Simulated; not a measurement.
Input

```yaml
crystal:
  lattice:
    - [0.0, 3.3155608676, 3.3155608676]
    - [3.3155608676, 0.0, 3.3155608676]
    - [3.3155608676, 3.3155608676, 0.0]
  atoms:
    - { symbol: Hg, position: [0.125, 0.125, 0.125] }
    - { symbol: Hg, position: [0.875, 0.875, 0.875] }
hamiltonian:
  xc: pbesol
  pseudopotentials:
    kind: paw
    paw:
      Hg: "pseudopotentials/Hg.paw"
basis:
  ecutwfc: 420
  fft_grid_basis: typed
kpoints:
  mp_grid: { grid: [14, 14, 14], shift: [0, 0, 0] }
magnetization:
  spin_polarized: false
scf:
  occupations: { method: fermi_dirac, width: 0.1 }
```

and its output:

```
Warning: the record states the generating functional pbe (its physics header spells it `PBE`), which answers neither for hamiltonian.xc's functional nor for the pbesol family's — results may be inconsistent (PPs are generated against a specific XC)
Engine: dft, x86_64-unknown-linux-gnu
Pseudopotentials: kind: paw
Pseudopotential: Hg, paw, valence charge 20, recommended cutoff 420 eV (normal) 
Functional definition: PBEsol
  exchange = pbesol_x
  correlation = pbesol_c
Crystal: 2 atoms, lattice volume = 72.896 Å³
Basis set: ecut = 420 eV, 1411 PW (Γ)
Bands: 24, of which v1, the nominal top of the filled ones, is band 20 counted from 1 (19 counted from 0)
Symmetry: 48 space group operations
Space group: Fd-3m (ITA 227), of the structure as read, at distance tolerance 4.2e-5 Å
k-points: 104 of 2744
Non-local potential: Hg, projectors of the file, l = 0: 3, l = 1: 2, l = 2: 2, l = 3: 1
PAW form: soft (Blöchl's): semilocal exchange-correlation on the pseudo side does not see the compensation charge
PAW frozen core: Hg, regenerated for the run's functional, and the local potential with it (the file was generated under x = pbe(κ = 0.804, μ = 0.2195149727645171), c = pbe(β = 0.06672455060314922))
PAW one-centre angular grid: Hg, 590 points (default); XC on 64 Gauss nodes
Initial density: superposition of atomic densities (neutral atoms: chi_scale 0, normalization atom), corrected by the library's trained network
Initial wavefunctions: pseudopotential atomic-orbital guess
Functional: x = pbesol(κ = 0.804, μ = 0.12345679012345678), c = pbesol(β = 0.046)
SCF iter   1: F=—  HF=-27335.592484 eV  |F-HF|=—  |Δ(HF+E_count)|=         —  Δρ=1.95e-3  dr2=3.22e-3  ethr=1.77e-3  ⟨swp⟩=5.7  Hψ=9892  notcnv=0
SCF iter   2: F=—  HF=-27335.593628 eV  |F-HF|=—  |Δ(HF+E_count)|=   1.14e-3  Δρ=9.05e-4  dr2=7.78e-4  ethr=8.05e-6  ⟨swp⟩=2.2  Hψ=4494  notcnv=0
SCF iter   3: F=—  HF=-27335.593562 eV  |F-HF|=—  |Δ(HF+E_count)|=   6.60e-5  Δρ=2.00e-4  dr2=2.06e-5  ethr=1.94e-6  ⟨swp⟩=2.0  Hψ=3745  notcnv=0
SCF iter   4: F=—  HF=-27335.593573 eV  |F-HF|=—  |Δ(HF+E_count)|=   1.12e-5  Δρ=4.31e-5  dr2=7.75e-7  ethr=5.14e-8  ⟨swp⟩=2.0  Hψ=4317  notcnv=0
iter 5 did not close the SCF: its close was put off for the readings that it lacked (scf_convergence_deferred on its scf_iter line)
SCF iter   5: F=-27335.593575 eV  HF=-27335.593575 eV  |F-HF|=1.19e-7  |Δ(HF+E_count)|=   1.18e-6  Δρ=1.33e-5  dr2=7.90e-8  ethr=1.94e-9  ⟨swp⟩=2.3  Hψ=3637  notcnv=0
SCF iter   6: F=-27335.593575 eV  HF=-27335.593575 eV  |F-HF|=3.06e-10  |Δ(HF+E_count)|=   1.42e-7  Δρ=1.15e-6  dr2=1.08e-9  ethr=1.97e-10  ⟨swp⟩=1.0  Hψ=6654  notcnv=0
SCF 1 converged in 6 iterations: F = -27335.593575 eV  dr2 = 1.08e-9
SCF converged after 6 iterations
Free energy (F): -27335.593575 eV
Harris-Foulkes:  -27335.593575 eV  (|F-HF|=3.06e-10)
Internal energy: -27335.560583 eV  (E = F + TS)
E sigma→0 (E₀):  -27335.577079 eV
Entropy (-TS):   -0.032992 eV (-16.496 meV/atom)
Fermi energy:    8.368008 eV
--- Per-component energies (eV) ---
  E_band       = -1044.194013
  E_kinetic    = 1209.071204
  E_local      = -6965.308347  (includes V_loc(G=0)·N_el)
  E_nonlocal   = 152.293837
  E_hartree    = 2986.515988
  E_xc         = -437.067169
  E_vxc        = -522.156758  (∫ρ·V_xc dr)
  E_paw        = -19602.698924  (= ΣΔE_a)
  E_vpaw       = -891.131127  (= ΣTr[D̂ρ^β])
  E_aug_tail   = 0.001803  (compensation charges beyond the density's cutoff)
  E_ewald      = -4679.026276
  E_core_change = 0.657303  (= ΣΔE_core)
  E_smearing   = -0.032992  (= −TS)
  E_closure    = -0.000000  (closes the sum)
  Σ components = -27335.593575   (vs F -27335.593575, Δ=0.00e0)
```

Command:

```sh
dft run input.yaml --threads 2 --pin off --max-ram 5120MiB --backend cpu --events-out ev --progress --plain --runs-dir out
```

On 2 threads of Intel(R) Xeon(R) Platinum 8488C (Sapphire Rapids) (shared host) this took about 2.6 s of wall time and 4.8 s of CPU time.
